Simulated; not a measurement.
A crystal relaxed with r2SCAN in a plane-wave code has space group P6_3/mmc (No. 194) and a = 4.997 Å, c = 5.997 Å.

| atom | site | x | y | z |
| --- | --- | --- | --- | --- |
| Pb | 2c | 0.3333 | 0.6667 | 0.2500 |
| Xx | 2d | 0.6667 | 0.3333 | 0.2500 |

r2SCAN gives a direct gap of 1.72 eV at H. HSE06 gives a direct gap of 1.96 eV at H. Meshes: r2SCAN 6×6×4, HSE06 6×6×4. r2SCAN's ε∞ is 7.1 along x and y, 11.2 along z.

Q: Which element is Xx?
A. S
B. Se
C. Te
D. O

A: A. Xx is S: PbS built on the h-MgO prototype. Around Pb lie 5 S at 2.89–3.00 Å; around S lie 5 Pb at 2.89–3.00 Å.

The calculation is spin-unpolarised, and the structure need not be a phase that has been made.

Spin-orbit coupling is left out; in compounds of Pb, Bi, Tl or Hg it can lower a gap by up to about 1 eV, split its edges or invert the bands.

The meshes of the hybrids are coarse, so their gaps aren't converged to the digits shown.

Run times: 8 timed runs behind this (inputs of 4 atoms) took 3.3 s to 6.5 min of wall time each (median 28 s), on 2 threads (processor not recorded). Among them: r2SCAN single point, 9.4 s; HSE06 single point, 6.5 min. This isn't a like-for-like benchmark. The program was a development build.
